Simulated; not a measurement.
**Where the states of SiTe₂ lie**

```xyz
3
Lattice="0.0000 3.4735 3.4735 3.4735 0.0000 3.4735 3.4735 3.4735 0.0000" Properties=species:S:1:pos:R:3 pbc="T T T"
Si    0.0000    0.0000    0.0000
Te    1.7368    1.7368    1.7368
Te    5.2103    5.2103    5.2103
```

The cell was built from the fluorite type and relaxed in the same program, and has space group Fm-3m; it needn't be a known or the stable phase.

No spin–orbit coupling, which matters for the heavy atoms here.

All numbers below come from DFT, PBE, all-electron LAPW, scalar-relativistic.

Numerical set-up: a Γ-centred 10×10×10 k mesh, Fermi–Dirac smearing of 0.05 eV, basis error target 1 meV/atom, no spin polarisation.

States per eV and cell, averaged over 0.4 eV, from -13.0 to 4.0 eV, with energies (bin centres) from the Fermi level; empty bins are left out. 

```json
{"E (eV)": "-12.9", "total": "0.53"}
{"E (eV)": "-12.5", "total": "0.82"}
{"E (eV)": "-12.1", "total": "1.18"}
{"E (eV)": "-11.7", "total": "1.93"}
{"E (eV)": "-11.3", "total": "1.49"}
{"E (eV)": "-10.9", "total": "1.66"}
{"E (eV)": "-10.5", "total": "1.29"}
{"E (eV)": "-10.1", "total": "0.63"}
{"E (eV)": "-9.7", "total": "0.31"}
{"E (eV)": "-9.3", "total": "0.05"}
{"E (eV)": "-8.5", "total": "0.10"}
{"E (eV)": "-8.1", "total": "1.11"}
{"E (eV)": "-7.7", "total": "0.97"}
{"E (eV)": "-7.3", "total": "0.88"}
{"E (eV)": "-6.9", "total": "0.80"}
{"E (eV)": "-6.5", "total": "0.50"}
{"E (eV)": "-6.1", "total": "0.29"}
{"E (eV)": "-5.7", "total": "0.18"}
{"E (eV)": "-5.3", "total": "0.75"}
{"E (eV)": "-4.9", "total": "1.75"}
{"E (eV)": "-4.5", "total": "1.82"}
{"E (eV)": "-4.1", "total": "2.04"}
{"E (eV)": "-3.7", "total": "2.67"}
{"E (eV)": "-3.3", "total": "1.18"}
{"E (eV)": "-2.9", "total": "1.72"}
{"E (eV)": "-2.5", "total": "1.34"}
{"E (eV)": "-2.1", "total": "2.07"}
{"E (eV)": "-1.7", "total": "1.85"}
{"E (eV)": "-1.3", "total": "1.34"}
{"E (eV)": "-0.9", "total": "2.63"}
{"E (eV)": "-0.5", "total": "2.47"}
{"E (eV)": "-0.1", "total": "1.91"}
{"E (eV)": "0.3", "total": "2.25"}
{"E (eV)": "0.7", "total": "1.30"}
{"E (eV)": "1.1", "total": "1.03"}
{"E (eV)": "1.5", "total": "1.21"}
{"E (eV)": "1.9", "total": "1.62"}
{"E (eV)": "2.3", "total": "2.49"}
{"E (eV)": "2.7", "total": "2.48"}
{"E (eV)": "3.1", "total": "3.01"}
{"E (eV)": "3.5", "total": "2.88"}
{"E (eV)": "3.9", "total": "1.32"}
```

Cost: the run behind this (3 atoms in its input) took 23 s of wall time on one thread (processor not recorded). The program was a development build.
